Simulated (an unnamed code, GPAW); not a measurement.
## A script for NaScSe₂ (GLLB-SC)

These are simulated results from GPAW 26.7.0, not measurements. The cell was built from a prototype and was relaxed with r2SCAN in plane waves (unnamed code). It may be hypothetical. All runs are without spin polarisation.

The symmetry is P4/nmm (No. 129, tetragonal); conventional cell a = 3.993 Å, c = 11.591 Å, 23.10 Å³ an atom. Na has 6 Se at 2.86–3.27 Å; Se has 1 Sc at 2.44 Å and 5 Na at 2.86–3.02 Å; Se has 5 Sc at 2.85 Å and 1 Na at 3.27 Å; Sc has 6 Se at 2.44–2.85 Å.

GLLB-SC is a model potential. Its fundamental gap is the Kohn-Sham gap plus a derivative discontinuity, which the script evaluates at the band edges among the listed k points. Its total energy isn't variational and serves nothing here.

Input script:

```python
import json
from ase import Atoms
from gpaw import GPAW, PW, FermiDirac

atoms = Atoms(['Na', 'Se', 'Na', 'Se', 'Sc', 'Se', 'Sc', 'Se'],
              cell=[[3.99314365, 0.0, 0.0], [0.0, 3.99314365, 0.0], [0.0, 0.0, 11.59078605]],
              scaled_positions=[[0.5, 0.0, 0.888726813], [0.5, 0.0, 0.14964897], [0.0, 0.5, 0.111273187], [0.0, 0.5, 0.393345031], [0.5, 0.0, 0.360364206], [0.5, 0.0, 0.606654969], [0.0, 0.5, 0.639635794], [0.0, 0.5, 0.85035103]],
              pbc=True)
calc = GPAW(mode=PW(400), xc='GLLBSC', kpts={'size': (4, 4, 2), 'gamma': True},
            occupations=FermiDirac(0.02), maxiter=100, legacy_gpaw=True, txt='gpaw.txt')
atoms.calc = calc
res = {'energy': atoms.get_potential_energy(force_consistent=True)}
res['electrons'] = calc.get_number_of_electrons()
res['k'] = calc.get_ibz_k_points().tolist()
res['levels'] = [calc.get_eigenvalues(kpt=i).tolist() for i in range(len(res['k']))]
points = [[0.0, 0.0, 0.0], [0.0, 0.5, 0.0], [0.5, 0.5, 0.0], [0.0, 0.0, 0.5], [0.0, 0.5, 0.5], [0.5, 0.5, 0.5], [0.0, 0.369792, 0.0]]
bands = calc.fixed_density(kpts=points, symmetry='off', nbands=round(res['electrons']) // 2 + 6, convergence={'bands': -2}, txt='bands.txt')
res['points'] = [bands.get_eigenvalues(kpt=i).tolist() for i in range(len(points))]
homo, lumo = bands.get_homo_lumo()
potential = calc.hamiltonian.xc.response.calculate_discontinuity_potential(homo, lumo)
res['discontinuity'] = bands.hamiltonian.xc.response.calculate_discontinuity(potential)
json.dump(res, open('results.json', 'w'))
print('free energy (eV):', round(res['energy'], 5))
```

Command: `python run.py`.

The log gpaw.txt, trimmed of paths, versions and times, then the last line on the terminal. An iter line gives the energy in eV and the logarithms of the changes of orbitals (plane waves alone) and density (c: converged):

```
___ ___ ___ _ _ _
 |   |   |_  | | | |

 | | | | | . | | | |

 |__ |  _|___|_____|  26.7.0
 |___|_|

Input parameters:
  kpts: {gamma: True,
         size: (4, 4, 2)}
  maxiter: 100
  mode: {ecut: 400.0,
         name: pw}
  occupations: {fixmagmom: False,
                name: fermi-dirac,
                width: 0.02}
  xc: GLLBSC

System changes: positions, numbers, cell, pbc, initial_charges, initial_magmoms

Initialize ...

species:
  Na:
    name:    Sodium
    Z:       11.0
    valence: 7
    core:    4
    charge:  0.0  # [|e|]
    compensation charges:
      type: gauss
      rc: 0.37  # [Å]
      lmax: 2
    cutoffs:
      filter: 2.17  # [Å]
      core: 2.51  # [Å]
    projectors
    | kind |    occ | energy [eV] | rcut [Å] |

    |------|--------|-------------|----------|

    |   3s |  1.000 |      -3.912 |    1.201 |

    |   2p |  6.000 |     -30.109 |    1.217 |

    |   3p |  0.000 |      -2.230 |    1.217 |

    |    s |        |      23.299 |    1.201 |

    |    d |        |       0.000 |    1.238 |

    Using partial waves for Na as LCAO basis

  Se:
    name:    Selenium
    Z:       34.0
    valence: 6
    core:    28
    charge:  0.0  # [|e|]
    compensation charges:
      type: gauss
      rc: 0.27  # [Å]
      lmax: 2
    cutoffs:
      filter: 1.77  # [Å]
      core: 2.61  # [Å]
    projectors
    | kind |    occ | energy [eV] | rcut [Å] |

    |------|--------|-------------|----------|

    |   4s |  2.000 |     -19.929 |    0.847 |

    |   4p |  4.000 |      -9.440 |    1.005 |

    |    s |        |       7.282 |    0.847 |

    |    p |        |      17.771 |    1.005 |

    |    d |        |       0.000 |    0.847 |

    Using partial waves for Se as LCAO basis

  Sc:
    name:    Scandium
    Z:       21.0
    valence: 11
    core:    10
    charge:  0.0  # [|e|]
    compensation charges:
      type: gauss
      rc: 0.39  # [Å]
      lmax: 2
    cutoffs:
      filter: 2.14  # [Å]
      core: 1.08  # [Å]
    projectors
    | kind |    occ | energy [eV] | rcut [Å] |

    |------|--------|-------------|----------|

    |   3s |  2.000 |     -54.858 |    1.228 |

    |   4s |  2.000 |      -4.255 |    1.228 |

    |   3p |  6.000 |     -33.283 |    1.281 |

    |   4p |  0.000 |      -1.404 |    1.281 |

    |   3d |  1.000 |      -2.628 |    1.196 |

    |    d |        |      24.584 |    1.196 |

    Using partial waves for Sc as LCAO basis

Reference energy: -314573.019557  # eV

Spin-paired calculation

Convergence criteria:
 Maximum [total energy] change in last 3 cyles: 0.0005 eV / valence electron
 Maximum integral of absolute [dens]ity change: 0.0001 electrons / valence electron
 Maximum integral of absolute [eigenst]ate change: 4e-08 eV^2 / valence electron
 Maximum number of scf [iter]ations: 100
 (Square brackets indicate name in SCF output, whereas a 'c' in
 the SCF output indicates the quantity has converged.)

Symmetries present (total): 8

  ( 1  0  0)  ( 1  0  0)  ( 0  1  0)  ( 0  1  0)  ( 0 -1  0)  ( 0 -1  0)
  ( 0  1  0)  ( 0 -1  0)  ( 1  0  0)  (-1  0  0)  ( 1  0  0)  (-1  0  0)
  ( 0  0  1)  ( 0  0  1)  ( 0  0 -1)  ( 0  0 -1)  ( 0  0 -1)  ( 0  0 -1)

  (-1  0  0)  (-1  0  0)
[... 17 lines left out ...]
  11:     0.50000000    0.50000000    0.50000000          1/32

Wave functions: Plane wave expansion
  Cutoff energy: 400.000 eV
  Number of coefficients (min, max): 3288, 3414
  Pulay-stress correction: 0.000000 eV/Ang^3 (de/decut=0.000000)
  Using FFTW library
  ScaLapack parameters: grid=1x1, blocksize=None
  Wavefunction extrapolation:
    Improved wavefunction reuse through dual PAW basis

Occupation numbers: Fermi-Dirac:
  width: 0.0200  # eV

Eigensolver
   Davidson(niter=2)

Densities:
  Coarse grid: 20*20*54 grid
  Fine grid: 40*40*108 grid
  Total Charge: 0.000000

Density mixing:
  Method: separate
  Backend: msr1
  Linear mixing parameter: 0.05
  old densities: 10
  Width of damping distribution: 1.1
  Damping of long wavelength oscillations: 20

Hamiltonian:
  XC and Coulomb potentials evaluated on a 40*40*108 grid
  Using the GLLBSC Exchange-Correlation functional
  External potential:
    NoExternalPotential

XC parameters: GLLBSC functional being used consists of
  -----------------------------------------------------------------------
  | Weight | Module     | Description                                   |

  -----------------------------------------------------------------------
  |  1.000 | SCREENING  | GGA_X_PBE_SOL with 2 nearest neighbor stencil |

  |  1.000 | RESPONSE   | eps=0.0500 eV                                 |

  |  1.000 | XC         | GGA_C_PBE_SOL with 2 nearest neighbor stencil |

  -----------------------------------------------------------------------

Total number of cores used: 1

Number of atoms: 8
Number of atomic orbitals: 56
Number of bands in calculation: 40
Number of valence electrons: 60
Bands to converge: occupied

... initialized

Initializing position-dependent things.

Density initialized from atomic densities
Creating initial wave functions:
  40 bands from LCAO basis set

   .---------.
  /|         |

 * |         |

 |Se         |

 | |  Na     |

 | |         |

 |Sc         |

 | |         |

 | |  Se     |

 |Se         |

 | |         |

 | |  Sc     |

 | |         |

 |Na         |

 | .--Se-----.
 |/         /
 *---------*
Positions:
   0 Na     1.996572    0.000000   10.301042    ( 0.0000,  0.0000,  0.0000)
   1 Se     1.996572    0.000000    1.734549    ( 0.0000,  0.0000,  0.0000)
   2 Na     0.000000    1.996572    1.289744    ( 0.0000,  0.0000,  0.0000)
   3 Se     0.000000    1.996572    4.559178    ( 0.0000,  0.0000,  0.0000)
   4 Sc     1.996572    0.000000    4.176904    ( 0.0000,  0.0000,  0.0000)
   5 Se     1.996572    0.000000    7.031608    ( 0.0000,  0.0000,  0.0000)
   6 Sc     0.000000    1.996572    7.413882    ( 0.0000,  0.0000,  0.0000)
   7 Se     0.000000    1.996572    9.856237    ( 0.0000,  0.0000,  0.0000)

Unit cell:
           periodic     x           y           z      points  spacing
  1. axis:    yes    3.993144    0.000000    0.000000    20     0.1997
  2. axis:    yes    0.000000    3.993144    0.000000    20     0.1997
  3. axis:    yes    0.000000    0.000000   11.590786    54     0.2146

  Lengths:   3.993144   3.993144  11.590786
  Angles:   90.000000  90.000000  90.000000

Effective grid spacing dv^(1/3) = 0.2045

iter:   1   -48.782783
iter:   2   -46.659638   -0.28  -1.07
iter:   3   -50.364512   +0.45  -1.04
iter:   4   -39.264532   -0.04  -0.96
iter:   5   -39.758533   -0.54  -1.36
iter:   6   -39.409482   -0.70  -1.34
iter:   7   -39.153044   -1.02  -1.38
iter:   8   -38.935053   -1.82  -2.00
iter:   9   -38.815220   -1.92  -1.88
iter:  10   -39.100970   -2.00  -1.89
iter:  11   -39.119858   -2.54  -2.67
iter:  12   -39.037874   -3.16  -2.66
iter:  13   -39.049172   -3.70  -3.21
iter:  14   -39.042761c  -4.02  -3.64
iter:  15   -39.045381c  -4.22  -3.60
iter:  16   -39.042300c  -4.44  -4.01c
iter:  17   -39.041809c  -4.61  -4.40c
iter:  18   -39.041681c  -4.90  -4.55c
iter:  19   -39.041297c  -5.13  -4.91c
iter:  20   -39.041405c  -5.23  -5.05c
iter:  21   -39.041723c  -5.64  -4.98c
iter:  22   -39.041876c  -5.59  -5.00c
iter:  23   -39.041850c  -5.89  -5.34c
iter:  24   -39.041928c  -5.78  -5.53c
iter:  25   -39.041784c  -5.89  -5.45c
iter:  26   -39.041967c  -6.31  -5.37c
iter:  27   -39.041820c  -6.40  -5.29c
iter:  28   -39.041843c  -7.00  -5.21c
iter:  29   -39.041876c  -6.92  -5.16c
iter:  30   -39.041935c  -7.21  -5.19c
iter:  31   -39.041900c  -7.19  -5.37c
iter:  32   -39.041799c  -7.24  -5.21c
iter:  33   -39.041885c  -7.65c -5.13c

Converged after 33 iterations.

Energy contributions relative to reference atoms: (reference = -314573.019557)

Kinetic:       +142.870325
Potential:     -136.224342
External:        +0.000000
XC:             -46.296845
Entropy (-ST):   -0.000000
Local:           +0.608977
SIC:             +0.000000
--------------------------
Free energy:    -39.041885
Extrapolated:   -39.041885

GLLBSC response reference energy: 2.90871 eV (from HOMO)

Showing only first 2 kpts
 Kpt  Band  Eigenvalues  Occupancy
  0    28      2.90862    2.00000
  0    29      2.90862    2.00000
  0    30      3.67572    0.00000
  0    31      4.22727    0.00000

  1    28      2.76658    2.00000
  1    29      2.76658    2.00000
  1    30      3.67600    0.00000
  1    31      4.22600    0.00000

Fermi level: 3.30344

Gap: 0.767 eV
Transition (v -> c):
  (s=0, k=0, n=29, [0.00, 0.00, 0.00]) -> (s=0, k=0, n=30, [0.00, 0.00, 0.00])
No difference between direct/indirect transitions

free energy (eV): -39.04189
```

The gap in the log is over the mesh alone; results.json adds the listed points. GLLB-SC gives a gap of 1.07 eV (0.767 eV Kohn-Sham over the listed points plus 0.303 eV discontinuity). On the same cell, plane-wave PBE (unnamed code, 6×6×2 k points and the special points) gives a gap of 0.18 eV and r2SCAN a gap of 0.41 eV; on shared hosts these took about 16 and 34 core-seconds on the 8-atom cell. Semilocal gaps usually lie below measured ones.

The runs are scalar-relativistic, without spin-orbit coupling.
